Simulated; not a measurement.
SnGe₂: a bulk modulus from differences

It was reached by relaxing an invented guess, and it needn't be the stable form of this composition.

The calculation used an electronic-structure code, DFT PBE, scalar-relativistic, plane waves, PAW. Plane waves to 420 eV, a 12×12×4 mesh through Γ for the 6-atom cell and 0.10 eV Gaussian smearing; no spin polarisation.

```xyz
6
Lattice="4.2923 0.0000 0.0000 -2.1461 3.7172 0.0000 0.0000 0.0000 10.5335" Properties=species:S:1:pos:R:3 pbc="T T T"
Sn    0.0000    0.0000    9.0967
Sn    0.0000    0.0000    1.4368
Ge    0.0000    2.4782    8.1465
Ge    2.1461    1.2391    2.3870
Ge    0.0000    2.4782    5.6491
Ge    2.1461    1.2391    4.8844
```

The cell was set to several volumes, with shape and atoms relaxed at each where symmetry leaves them free. Pressure is positive in compression, and energies count from the lowest row. No row has a gap on its mesh.

```csv
row,V (Å³/atom),P (GPa),ΔE (meV/atom)
1,24.650,8.39,77.6
2,25.490,?,?
3,26.330,3.46,17.0
4,27.171,1.58,4.0
5,28.011,0.00,0.0
6,28.851,-1.33,3.6
7,29.692,-2.45,13.6
8,30.812,-3.66,35.2
```

Question: Find B = −V·ΔP/ΔV from rows 4 and 6 and from rows 1 and 3, and from the two its slope B′ and its value B0 at zero pressure.

Answer: Rows 4 and 6 give −(27.171 + 28.851)/2 × (-1.33 − (1.58))/(28.851 − 27.171) = 48.5 GPa at a mean pressure of 0.12 GPa. Rows 1 and 3 give −(24.650 + 26.330)/2 × (3.46 − (8.39))/(26.330 − 24.650) = 74.8 GPa at a mean pressure of 5.93 GPa. So B′ = (74.8 − 48.5)/(5.93 − (0.12)) = 4.53 and B0 = 48.5 − 4.53 × (0.12) = 48.0 GPa. A third-order Birch–Murnaghan fit to all the energies gives B0 = 48.3 GPa and B′ = 4.8.

Question: Estimate the pressure and energy of row 2.

Answer: From row 5, V0 = 28.011 × (1 + (0.00)/48.0) = 28.011 Å³/atom. Murnaghan's form P = (B0/B′)·[(V0/V)^B′ − 1] gives (48.0/4.53) × [(28.011/25.490)^4.53 − 1] = 5.65 GPa; the computed pressure is 5.71 GPa, so the estimate is off by -0.06 GPa. The work of compression from row 3, with the mean of the two pressures, gives ΔE = 17.0 + (5.65 + 3.46)/2 × (26.330 − 25.490)/160.2 × 1000 = 40.9 meV/atom (1 eV/Å³ = 160.2 GPa); the computed value is 40.9 meV/atom.

The zero gap may come from the functional, which often closes small gaps. All volumes keep the k mesh of the relaxed cell. A later test with randomly moved atoms came back to the same energy, though modes that don't fit the test's cell weren't probed.

Wall times with 6 atoms in the input, where recorded: PBE fixed-volume relaxation (7 runs), 3.4 to 5.6 min each; PBE cell relaxation (2 runs), 92 s to 7.5 min each. They ran on one thread of Intel Xeon at 2.5 GHz (Skylake/Cascade Lake). Launch command: `dft run input.yaml --threads 1 --pin off --max-ram 2560MiB --backend cpu --events-out ev --progress --plain --runs-dir out`. This isn't a like-for-like benchmark. The hosts were shared, and the program was a development build.
